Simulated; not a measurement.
RaSi2 (space group P-3m1, from a cell of BaSi2)

The computed numbers are results of PBE, scalar-relativistic (no spin polarisation) in a plane-wave PAW code at 600 eV, Γ-centred 10×10×6 mesh, 0.05 eV Gaussian smearing. The datasets are the program's generated set soft_2.

```
CELL_PARAMETERS angstrom
4.10037 0.00000 0.00000
-2.05019 3.55103 0.00000
0.00000 0.00000 5.60782
ATOMIC_POSITIONS crystal
Ra 0.00000 0.00000 0.00000
Si 0.33333 0.66667 0.43556
Si 0.66667 0.33333 0.56444
```

This is a trial structure made by placing the elements on a prototype's sites, so it needn't be the stable form.

The geometry was relaxed with PBE and stays fixed; the gap of the first row includes a band path, the others are on their meshes. A negative pressure means that the level wants a smaller cell.

```
                       level   k-mesh  gap (eV)  P (GPa)  rough cost (core-min)
                         PBE  10×10×6     metal      0.0                      –
PBE with spin–orbit coupling  10×10×6     metal     -0.1                    1.8
                      PBEsol  10×10×6     metal     -2.1                   0.28
```

Problem. What do the gap and the pressure become under r²SCAN (10×10×6)?

Solution. Gap zero (metallic), pressure 0.0 GPa; cost roughly 30 core-seconds.

Problem. Give the gap and the pressure for LDA (10×10×6).

Solution. Gap zero (metallic), pressure -3.1 GPa; cost of the order of 15 core-seconds.

**Why the levels differ.**

To first order a pressure P at this geometry moves the equilibrium volume by ΔV/V ≈ P/B0, with B0 = 44 GPa from PBE's equation of state: PBEsol −2.07/43.6 = −4.7 %, about 25.9 Å³/atom; LDA −3.15/43.6 = −7.2 %, about 25.3 Å³/atom (from 27.22). These are estimates, not relaxations, and those over 6 % overshoot where the cell shrinks, since it stiffens.

The pressures rise from LDA over PBEsol to PBE. The gradient terms favour an uneven density and so weaken the binding; PBEsol's are smaller than PBE's, and LDA has none.

Pressures are a third of the stress tensor's trace; costs are rough, on shared cores.
